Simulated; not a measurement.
# LaOF: the change of pressure with volume ratio

All results are calculated. Plane-wave density functional theory, PAW datasets, Gaussian smearing 0.05 eV: equation of state, the given zero-pressure cell scaled in volume with shape and atoms relaxed.

The cell before it is scaled or strained (space group P4/nmm, No. 129):
```
cell vectors (Å)
   4.0028     0.0000     0.0000
   0.0000     4.0028     0.0000
   0.0000     0.0000     6.0147
atoms (fractions of the cell vectors)
La  0.50000  0.00000  0.20700
La  0.00000  0.50000  0.79300
O   0.00000  0.00000  0.00000
O   0.50000  0.50000  0.00000
F   0.50000  0.00000  0.61150
F   0.00000  0.50000  0.38850
```

Settings of every row: functional revPBE; exact exchange fraction 0; fraction rule fixed; exchange screening 0 Å⁻¹; dispersion D3(BJ); spin treatment none; moment partition spheres; spin axis none; wave cutoff 420 eV; k mesh 6x6x4.

Atom hubbard u: 0 on all atoms.

Limits: no spin-orbit coupling, which matters for these elements.

```
row  volume ratio  V (Å³/atom)  pressure (GPa)  energy above given cell (meV per atom)
  1          0.96       15.419            3.45                                    6.78
  2          0.98       15.741            1.66                                     1.7
  3             1       16.062               ?                                       ?
  4          1.02       16.383           -1.35                                    1.33
  5          1.04       16.704           -2.57                                    5.27
```

Question: what pressure should row 3 give?

Worked fit of pressure. Take u = (V_r/V)^(2/3) − 1 with V_r = 16.062 Å³ an atom, which is twice the finite (Eulerian) strain; such expansions in the strain, on which the Birch-Murnaghan equation of state is built, carry the rest volume and the bulk modulus. The shown rows have u = 0.02761, 0.01355, -0.01311, -0.02579. Least squares give pressure = 0.062 + 112.17 × u + 386 × u² GPa; a straight line predicts inner rows, each left out in turn, worse (root mean square 0.16 against 0.019 GPa). The rows lie off it by 0.00, 0.01, -0.01, 0.00. The pressure vanishes at u = -0.0006, or V = 16.08 Å³ an atom, and there the bulk modulus with shape and atoms relaxed is B = −V dP/dV = (2/3)(1 + u) dP/du = 74.5 GPa. The withheld row has u = 0, so the fit gives 0.062 + 112.17 × (0) + 386 × (0)² = 0.06 GPa.

The calculation gave 0.07 GPa. The fit lies 0.01 GPa (14 % of the value, 0.17 % of the column's range) below it, one unit of the last digit.

The other values of row 3: energy above given cell 0 meV per atom.

Time and hardware: 5 of the runs behind this (inputs of 6 atoms) took 7.9 to 9.3 s of wall time each (median 8.6 s), on 8 threads of Arm Neoverse V1. Launch command: `dft run input.yaml --threads 8 --pin off --max-ram 12288MiB --backend cpu --events-out ev --progress --plain --runs-dir out`. The hosts were shared, and the program was a development build.
